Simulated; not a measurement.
input.yaml

```yaml
crystal:
  lattice:
    - [-2.906584506, 2.9072470474, 1.1977347967]
    - [2.9072470474, -2.906584506, 1.1977347967]
    - [1.5146380653, 1.5146380653, -1.1965213509]
  atoms:
    - { symbol: Ni, position: [3.82578e-05, 0.9999617422, 0.0] }
    - { symbol: Ni, position: [0.7499617422, 0.2500382578, 0.5] }
hamiltonian:
  xc: r2scan
  pseudopotentials:
    kind: paw
    paw:
      Ni: "pseudopotentials/Ni.paw"
basis:
  ecutwfc: 500
  fft_grid_basis: typed
kpoints:
  mp_grid: { grid: [25, 25, 24], shift: [0, 0, 0] }
magnetization:
  spin_polarized: false
scf:
  occupations: { method: fermi_dirac, width: 0.1 }
```

Terminal output

```
Engine: dft, x86_64-unknown-linux-gnu
Pseudopotentials: kind: paw
Pseudopotential: Ni, paw, valence charge 18, recommended cutoff 500 eV (meta_gga) 
Functional definition: r2SCAN
  parameter k0 = 0.174
  parameter k1 = 0.065
  parameter a1 = 4.9479
  exchange = r2scan_x(k0 = k0, k1 = k1, a1 = a1)
  correlation = r2scan_c
Crystal: 2 atoms, lattice volume = 21.099 Å³
Basis set: ecut = 500 eV, 553 PW (Γ), exchange–correlation on 128×128×72 points (64 copies of the dense FFT grid, shifted against one another)
Bands: 22, of which v1, the nominal top of the filled ones, is band 18 counted from 1 (17 counted from 0)
Symmetry: 4 space group operations
Space group: C2/c (ITA 15), of the structure as read, at distance tolerance 2.8e-5 Å
k-points: 3913 of 15000
Non-local potential: Ni, projectors of the file, l = 0: 3, l = 1: 2, l = 2: 3, l = 3: 1
PAW form: soft (Blöchl's): semilocal exchange-correlation on the pseudo side does not see the compensation charge
PAW frozen core: Ni, regenerated for the run's functional (the file was generated under x = pbe(κ = 0.804, μ = 0.2195149727645171), c = pbe(β = 0.06672455060314922))
PAW one-centre angular grid: Ni, 590 points (default); XC on 160 Gauss nodes
Initial density: superposition of atomic densities (neutral atoms: chi_scale 0, normalization atom), corrected by the library's trained network
Initial wavefunctions: pseudopotential atomic-orbital guess
Functional: x = r2scan, c = r2scan; τ floored in thin density (d = 2e-4 eV/Å³)
SCF iter   1: F=—  HF=-11690.153933 eV  |F-HF|=—  |Δ(HF+E_count)|=         —  Δρ=1.99e-2  dr2=4.59e-2  dr2_τ=6.48e-2  ethr=1.77e-3  ⟨swp⟩=5.4  Hψ=326924  notcnv=0
SCF iter   2: F=—  HF=-11690.263092 eV  |F-HF|=—  |Δ(HF+E_count)|=   1.09e-1  Δρ=8.29e-3  dr2=9.62e-3  dr2_τ=8.66e-4  ethr=1.27e-4  ⟨swp⟩=2.1  Hψ=201980  notcnv=0
SCF iter   3: F=—  HF=-11690.261139 eV  |F-HF|=—  |Δ(HF+E_count)|=   1.95e-3  Δρ=3.12e-3  dr2=1.14e-3  dr2_τ=4.19e-5  ethr=2.67e-5  ⟨swp⟩=2.7  Hψ=134852  notcnv=0
SCF iter   4: F=—  HF=-11690.261399 eV  |F-HF|=—  |Δ(HF+E_count)|=   2.60e-4  Δρ=4.81e-3  dr2=2.58e-3  dr2_τ=6.16e-6  ethr=3.17e-6  ⟨swp⟩=2.0  Hψ=158997  notcnv=0
SCF iter   5: F=—  HF=-11690.261186 eV  |F-HF|=—  |Δ(HF+E_count)|=   2.13e-4  Δρ=1.06e-3  dr2=1.06e-4  dr2_τ=2.32e-6  ethr=3.17e-6  ⟨swp⟩=2.0  Hψ=122966  notcnv=0
SCF iter   6: F=—  HF=-11690.261204 eV  |F-HF|=—  |Δ(HF+E_count)|=   1.84e-5  Δρ=1.58e-4  dr2=2.76e-6  dr2_τ=3.54e-8  ethr=2.93e-7  ⟨swp⟩=2.0  Hψ=123583  notcnv=0
SCF iter   7: F=—  HF=-11690.261211 eV  |F-HF|=—  |Δ(HF+E_count)|=   6.56e-6  Δρ=3.64e-5  dr2=4.13e-8  dr2_τ=7.56e-9  ethr=2.78e-10  ⟨swp⟩=3.0  Hψ=368026  notcnv=0
SCF iter   8: F=-11690.261211 eV  HF=-11690.261211 eV  |F-HF|=1.38e-8  |Δ(HF+E_count)|=   2.54e-7  Δρ=2.05e-5  dr2=3.17e-8  dr2_τ=5.97e-10  ethr=1.15e-10  ⟨swp⟩=3.8  Hψ=262534  notcnv=0
SCF 1 converged in 8 iterations: F = -11690.261211 eV  dr2 = 3.17e-8
SCF converged after 8 iterations
Free energy (F): -11690.261211 eV
Harris-Foulkes:  -11690.261211 eV  (|F-HF|=1.38e-8)
Internal energy: -11690.104066 eV  (E = F + TS)
E sigma→0 (E₀):  -11690.182639 eV
Entropy (-TS):   -0.157145 eV (-78.572 meV/atom)
Fermi energy:    18.484232 eV
--- Per-component energies (eV) ---
  E_band       = -594.368902
  E_kinetic    = 566.026885
  E_local      = -6806.009859  (includes V_loc(G=0)·N_el)
  E_nonlocal   = 1282.772855
  E_hartree    = 2851.879580
  E_xc         = -157.698945
  E_vxc        = -234.064160  (∫ρ·V_xc dr)
  E_paw        = -3289.935083  (= ΣΔE_a)
  E_vpaw       = -1124.199231  (= ΣTr[D̂ρ^β])
  E_aug_tail   = 0.000494  (compensation charges beyond the density's cutoff)
  E_vtau       = 17.326439  (kinetic-family band-sum trace: ∫τ·v_τ [+ j·A + Jᵃ·Aᵃ] dr)
  E_ewald      = -6136.539857
  E_core_change = -0.600137  (= ΣΔE_core)
  E_smearing   = -0.157145  (= −TS)
  E_closure    = 0.000000  (closes the sum)
  Σ components = -11690.261211   (vs F -11690.261211, Δ=0.00e0)
```

Launched by

```sh
dft run input.yaml --threads 1 --pin off --max-ram 3584MiB --backend cpu --events-out ev --progress --plain --runs-dir out
```

On 1 thread of Intel(R) Xeon(R) Platinum 8259CL CPU @ 2.50GHz (Skylake/Cascade Lake) (shared host) this took about 260 s of wall time and 260 s of CPU time.
